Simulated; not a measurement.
# Structure optimisation: aluminium, A15

Method: DFT, revPBE, plane waves (420 eV) with PAW, scalar-relativistic. (PAW data from PBE, frozen cores regenerated.)

k-point mesh 5×5×5, Fermi-Dirac smearing 0.1 eV, no spin polarisation. Cell and atoms relax.

Starting structure:

```
Al
1.0
     5.10215    0.00000    0.00000
     0.00000    5.10215    0.00000
     0.00000    0.00000    5.10215
Al
8
Cartesian
  0.0000 0.0000 0.0000
  2.5511 2.5511 2.5511
  1.2755 0.0000 2.5511
  3.8266 0.0000 2.5511
  2.5511 1.2755 0.0000
  2.5511 3.8266 0.0000
  0.0000 2.5511 1.2755
  0.0000 2.5511 3.8266
```

Problem. The pressure at the start is 2.6 GPa. By how much does the volume change?

Solution. From 16.60 to 17.18 Å³ per atom, 3.5 %. The final cell has a = 5.161 Å.

Problem. How much energy does the relaxation gain?

Solution. 4.5 meV per atom.

Time and hardware: the revPBE relaxation behind this (8 atoms in its input) took 2.5 s of wall time on 4 threads of Arm Neoverse V1, with a peak memory of 0.39 GiB. The host was shared with other jobs. The program was a development build.
